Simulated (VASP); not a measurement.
# Ir (Cmce) in VASP: notebook, part 2 of 2

VASP 6.6.1. The steps go on from the part before.

## (3) Single point, PBEsol

The input, INCAR:

```
SYSTEM = Ir
  PREC = Accurate
  ENCUT = 520
  EDIFF = 1E-6
  ISMEAR = 0
  SIGMA = 0.1
  LREAL = .False.
  LASPH = .True.
  NELM = 60
  ALGO = Normal
  ISIF = 2
  LWAVE = .False.
  LCHARG = .False.
  GGA = PS
  NBANDS = 26
```

The input, KPOINTS:

```
regular mesh
0
Gamma
  6 6 4
  0 0 0
```

The input, POSCAR:

```
Ir
1.0
    2.0711241040     -3.5101712706      0.0000000000
    2.0711241040      3.5101712706      0.0000000000
    0.0000000000      0.0000000000      4.1477581044
Ir
4
Direct
    0.1525000000      0.8475000000      0.0785000000
    0.6525000000      0.3475000000      0.4215000000
    0.8475000000      0.1525000000      0.9215000000
    0.3475000000      0.6525000000      0.5785000000
```

Potentials or basis: VASP PAW PBE potentials, release 64 (Ir).

Launch:

```sh
$ cat potpaw_PBE.64/Ir/POTCAR > POTCAR
$ mpirun -np 1 vasp_std > vasp.out
```

Run time: 20 s. Hardware: 1 thread of Intel Xeon 6975P-C (Granite Rapids), shared host; peak memory 0.19 GiB.

The run converged. Its results:

```yaml
Free_energy: -35.4120 eV
Pressure: 45.5 GPa
Largest_force: 0.830 eV/Å
Band_gap_on_the_k_mesh: none (metal or under the smearing width)
```

Forces in eV/Å, atoms in the order of the input:
```
Ir   0.000 -0.746 -0.363
Ir   0.000 -0.746  0.363
Ir   0.000  0.746  0.363
Ir   0.000  0.746 -0.363
```

Stress tensor (GPa, compression positive):
```
30.88  0.00  0.00
 0.00 56.52  0.00
 0.00  0.00 49.12
```

Levels at points of the mesh, in eV from the Fermi level:
```
           k point  band 14  band 15  band 16  band 17  band 18  band 19  band 20  band 21  band 22  band 23
(0.00, 0.00, 0.00)    -2.72    -2.28    -2.26    -1.64     0.18     0.58     1.47     1.65     4.15     4.65
(0.50, 0.00, 0.00)    -2.79    -1.16    -1.16    -0.86    -0.86    -0.18    -0.18     1.34     1.34     5.60
(0.50, 0.50, 0.00)    -2.00    -1.80    -0.92    -0.23    -0.12    -0.08     0.64     0.65     1.58     1.62
(0.00, 0.00, 0.50)    -3.12    -2.67    -2.67    -1.17    -1.17     0.76     0.76     1.19     1.19     7.76
(0.50, 0.00, 0.50)    -2.11    -1.39    -1.39    -0.65    -0.65     0.36     0.36     1.51     1.51     2.37
(0.50, 0.50, 0.50)    -2.53    -1.98    -1.98    -0.70    -0.70     0.63     0.63     1.40     1.40     3.24
```

Caveat: the k mesh is coarse (spacing up to 0.38 Å⁻¹), so the values aren't converged; the pressure on the cell as given is tens of GPa; the PAW data sets were made with another functional, which shifts forces and pressure a little.

## (4) Single point, PBEsol

This run uses another cell than the first one, of 20.93 Å³/atom, 1.388 times its volume.

The input, INCAR:

```
PREC = Accurate ; ENCUT = 520
EDIFF = 1E-6 ; ISMEAR = 0
SIGMA = 0.1 ; LREAL = False
LASPH = True ; NELM = 100
ALGO = Fast ; ISIF = 2
LWAVE = False ; LCHARG = False
GGA = PS ; NBANDS = 26
```

The input, KPOINTS:

```
Automatic mesh
0
Gamma
  6 6 4
```

The input, POSCAR:

```
Ir
1.0
    3.9384758897      0.0000000000      0.0000000000
   -1.9692379449      3.4108201727      0.0000000000
    0.0000000000      0.0000000000      6.2320041013
Ir
4
Direct
    0.3333333333      0.6666666667      0.4416774826
    0.6666666667      0.3333333333      0.9416774826
    0.6666666667      0.3333333333      0.5583225174
    0.3333333333      0.6666666667      0.0583225174
```

Launch:

```sh
$ cat potpaw_PBE.64/Ir/POTCAR > POTCAR
$ mpirun -np 1 vasp_std > vasp.out
```

Run time: 26 s. Hardware: 1 thread of Intel Xeon 6975P-C (Granite Rapids), shared host; peak memory 0.2 GiB.

It converged, with:

```
Free energy            : -34.2690 eV
Pressure               : 0.1 GPa
Largest force          : 0.005 eV/Å
Band gap on the k mesh : none (metal or under the smearing width)
```

Forces on the atoms (eV/Å):
```
Ir   0.000  0.000  0.005
Ir   0.000  0.000  0.005
Ir   0.000  0.000 -0.005
Ir   0.000  0.000 -0.005
```

Levels at points of the mesh, in eV from the Fermi level:
| k point | band 16 | band 17 | band 18 | band 19 | band 20 | band 21 |
| --- | --- | --- | --- | --- | --- | --- |
| (0.00, 0.00, 0.00) | -1.27 | -1.27 | -1.17 | 0.14 | 0.14 | 0.98 |
| (0.50, 0.00, 0.00) | -1.35 | -0.75 | -0.16 | 0.86 | 0.93 | 0.97 |
| (0.00, 0.00, 0.50) | -1.68 | -1.68 | -1.68 | 0.59 | 0.59 | 0.59 |
| (0.50, 0.00, 0.50) | -1.29 | 0.02 | 0.02 | 0.33 | 0.33 | 0.55 |

Caveat: the PAW data sets were made with another functional, which shifts forces and pressure a little. The run has no spin-orbit coupling, so splittings on Ir are missing.

## (5) Relaxation of cell and atoms, PBEsol

This run uses another cell than the first one, of 14.56 Å³/atom, 0.966 times its volume.

The input, INCAR:

```
ALGO = Fast
EDIFF = 1E-6
EDIFFG = -0.04
ENCUT = 600
GGA = PS
IBRION = 2
ISIF = 3
ISMEAR = 0
LASPH = True
LCHARG = False
LREAL = False
LWAVE = False
NELM = 80
NSW = 90
PREC = Accurate
SIGMA = 0.1
```

The input, KPOINTS:

```
k-points
0
Gamma
  6 6 4
```

The input, POSCAR:

```
Ir
1.0
    3.4412818680      0.0000000000      0.0000000000
   -1.7206409340      2.9802375193      0.0000000000
    0.0000000000      0.0000000000      5.6781150822
Ir
4
Direct
    0.3333333333      0.6666666667      0.4375000000
    0.6666666667      0.3333333333      0.9375000000
    0.6666666667      0.3333333333      0.5625000000
    0.3333333333      0.6666666667      0.0625000000
```

Launch:

```sh
$ cat potpaw_PBE.64/Ir/POTCAR > POTCAR
$ mpirun -np 1 vasp_std > vasp.out
```

Wall time 6 min (1 thread of Intel Xeon 6975P-C (Granite Rapids), shared host); peak memory 0.22 GiB.

It converged, with:

```
Free energy                            : -34.2617 eV
Relaxed volume                         : 20.91 Å³/atom
Relaxed cell                           : a = 3.940 Å, b = 3.940 Å, c = 6.223 Å, α = 90.00°, β = 90.00°, γ = 120.00°
Space group after relaxing (to 0.05 Å) : P6_3/mmc (No. 194)
Energy gained by relaxing              : 2388.9 meV/atom
Ionic steps                            : 28
Pressure after relaxing                : 0.2 GPa
Largest force after relaxing           : 0.004 eV/Å
Band gap on the k mesh                 : none (metal or under the smearing width)
```

Forces on the atoms (eV/Å):
```
Ir   0.000  0.000  0.004
Ir   0.000  0.000  0.004
Ir   0.000  0.000 -0.004
Ir   0.000  0.000 -0.004
```

Stress tensor (GPa, compression positive):
```
0.16 0.00 0.00
0.00 0.16 0.00
0.00 0.00 0.24
```

The path:
| step | energy change (eV) | largest force (eV/Å) | pressure (GPa) | volume (Å³) |
| --- | --- | --- | --- | --- |
| 1 | 0.0000 | 0.7118 | 165.09 | 58.23 |
| 2 | 14.6054 | 0.3311 | -9.54 | 298.18 |
| 3 | 9.1370 | 0.2992 | -14.60 | 220.67 |
| 4 | 2.8885 | 0.2157 | -23.01 | 166.45 |
| 5 | -7.7229 | 0.0826 | -24.57 | 103.06 |
| 6 | -9.2997 | 0.2092 | 15.25 | 78.53 |
| 7 | -9.5076 | 0.1918 | -4.51 | 85.91 |
| 8 | -9.5372 | 0.1988 | -0.43 | 84.05 |
| 9 | -9.5364 | 0.2007 | 0.94 | 83.47 |
| 10 | -9.5387 | 0.0225 | 0.72 | 83.55 |
| 11 | -9.5398 | 0.0473 | 0.79 | 83.52 |
| 12 | -9.5388 | 0.0788 | -1.46 | 84.49 |
| 13 | -9.5411 | 0.0625 | -0.13 | 83.93 |
| 14 | -9.5411 | 0.0615 | -0.23 | 83.96 |
| 15 | -9.5424 | 0.0931 | -0.27 | 83.97 |
| 16 | -9.5461 | 0.1722 | -0.35 | 84.02 |
| 17 | -9.5510 | 0.2241 | -0.64 | 84.08 |
| 18 | -9.5509 | 0.2189 | -0.80 | 84.10 |
| 19 | -9.5511 | 0.2240 | -0.71 | 84.09 |
| 20 | -9.5516 | 0.2102 | -0.69 | 84.07 |
| 21 | -9.5527 | 0.1771 | -0.60 | 84.02 |
| 22 | -9.5540 | 0.1112 | -0.44 | 83.91 |
| 23 | -9.5529 | 0.0006 | -0.13 | 83.68 |
| 24 | -9.5541 | 0.0787 | -0.35 | 83.84 |
| 25 | -9.5545 | 0.0683 | -0.28 | 83.82 |
| 26 | -9.5554 | 0.0377 | -0.07 | 83.74 |
| 27 | -9.5555 | 0.0192 | 0.39 | 83.59 |
| 28 | -9.5557 | 0.0043 | 0.19 | 83.65 |

Final structure:
```xyz
4
Lattice="3.9398 0.0000 0.0000 -1.9699 3.4120 0.0000 0.0000 0.0000 6.2230" Properties=species:S:1:pos:R:3 pbc="T T T"
Ir    0.0000    2.2747    2.7499
Ir    1.9699    1.1373    5.8614
Ir    1.9699    1.1373    3.4732
Ir    0.0000    2.2747    0.3616
```

Levels at points of the mesh, in eV from the Fermi level:
```tsv
k point	band 16	band 17	band 18	band 19	band 20	band 21
(0.00, 0.00, 0.00)	-1.28	-1.28	-1.15	0.13	0.13	0.98
(0.50, 0.00, 0.00)	-1.35	-0.73	-0.16	0.87	0.93	0.99
(0.00, 0.00, 0.50)	-1.70	-1.70	-1.70	0.59	0.59	0.59
(0.50, 0.00, 0.50)	-1.28	0.02	0.02	0.33	0.33	0.55
```

Caveat: the volume moved by over 15 % at a fixed basis, so the end points are rough; the PAW data sets were made with another functional, which shifts forces and pressure a little.

## (6) Summary

| task | cell | cutoff (eV) | mesh quality | gap on the mesh (eV) | pressure (GPa) | relaxed volume (Å³/atom) | largest force (eV/Å) |
| --- | --- | --- | --- | --- | --- | --- | --- |
| relaxation of cell and atoms | relaxed | 600 | coarse | none | 0.3 | 15.56 | 0.03 |
| single point | Cmce, 15.08 Å³/atom | 520 | coarse | none | 45.5 | - | 0.83 |
| single point | P6_3/mmc, 20.93 Å³/atom | 520 | not flagged | none | 0.1 | - | 0.01 |
| relaxation of cell and atoms | relaxed | 600 | not flagged | none | 0.2 | 20.91 | - |

Alike in all rows: level PBEsol; potentials or basis VASP PAW PBE potentials, release 64 (Ir); no spin polarisation; k mesh 6 × 6 × 4; smearing gaussian 0.1 eV.

Caveats: some runs use coarse meshes; the PAW data sets were made with another functional, which shifts forces and pressure a little; the pressure on the cell as given is tens of GPa (some runs); the volume moved by over 15 % at a fixed basis, so the end points are rough (some runs).

Total energies depend on the potentials used, so only differences within one code and one set of settings carry meaning.
